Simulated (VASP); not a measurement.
Input of a VASP 6.6.1 run:

File INCAR:

```
SYSTEM = CaO
PREC     = Accurate       ! precision mode
ENCUT    = 520            ! plane-wave cutoff, eV
EDIFF    = 1E-6           ! SCF threshold, eV
ISMEAR   = 0              ! smearing method
SIGMA    = 0.03           ! smearing width, eV
LREAL    = .FALSE.        ! projectors in reciprocal space
LASPH    = .TRUE.         ! aspherical terms in the spheres
NELM     = 120            ! most SCF steps
ALGO     = Fast           ! electronic algorithm
ISIF     = 2              ! what is computed and relaxed
LWAVE    = .FALSE.        ! write WAVECAR
LCHARG   = .FALSE.        ! write CHGCAR
LDIPOL   = .TRUE.       
IDIPOL   = 3            
DIPOL    = 0.5 0.5 0.500
GGA      = PE             ! functional
IBRION   = 2              ! ionic algorithm
NSW      = 90             ! ionic steps
EDIFFG   = -0.01          ! ionic threshold
KPAR     = 4
```

File KPOINTS:

```
Automatic mesh
0
G
  8 6 1
  0 0 0
```

POSCAR

```
CaO
1.0
    3.3799704000      0.0000000000      0.0000000000
    0.0000000000      4.7800000000      0.0000000000
    0.0000000000      0.0000000000     20.7599000000
Ca O
5 5
Direct
    0.0000000000      0.0000000000      0.3371885200
    0.5000000000      0.5000000000      0.4185954700
    0.0000000000      0.0000000000      0.5000024100
    0.5000000000      0.5000000000      0.5814093500
    0.0000000000      0.0000000000      0.6628114800
    0.0000000000      0.5000000000      0.3371885200
    0.5000000000      0.0000000000      0.4185954700
    0.0000000000      0.5000000000      0.5000024100
    0.5000000000      0.0000000000      0.5814093500
    0.0000000000      0.5000000000      0.6628114800
```

Potentials or basis: VASP PAW PBE potentials, release 64 (Ca_sv, O).

Command:

```console
$ cat potpaw_PBE.64/Ca_sv/POTCAR potpaw_PBE.64/O/POTCAR > POTCAR
$ mpirun -np 4 vasp_std > vasp.out
```

Q: Estimate the energy gained by relaxing.

A: 21.3 meV/atom.

Q: What does it give for the band gap on the k mesh?

A: 1.97 eV, direct.

Final structure:
```
Ca O
1.0
     3.37997    0.00000    0.00000
     0.00000    4.78000    0.00000
     0.00000    0.00000   20.75990
Ca O
5 5
Direct
  0.00000 0.00000 0.33924
  0.50000 0.50000 0.41439
  0.00000 0.00000 0.50000
  0.50000 0.50000 0.58561
  0.00000 0.00000 0.66076
  0.00000 0.50000 0.34029
  0.50000 0.00000 0.41400
  0.00000 0.50000 0.50000
  0.50000 0.00000 0.58601
  0.00000 0.50000 0.65971
```

A hybrid or GW would open this gap; PBE tends to underestimate it.

The PBE relaxation behind this (10 atoms in its input) took 9.5 min of wall time on 4 MPI ranks of Intel Xeon Platinum 8488C (Sapphire Rapids). The host was shared with other jobs.
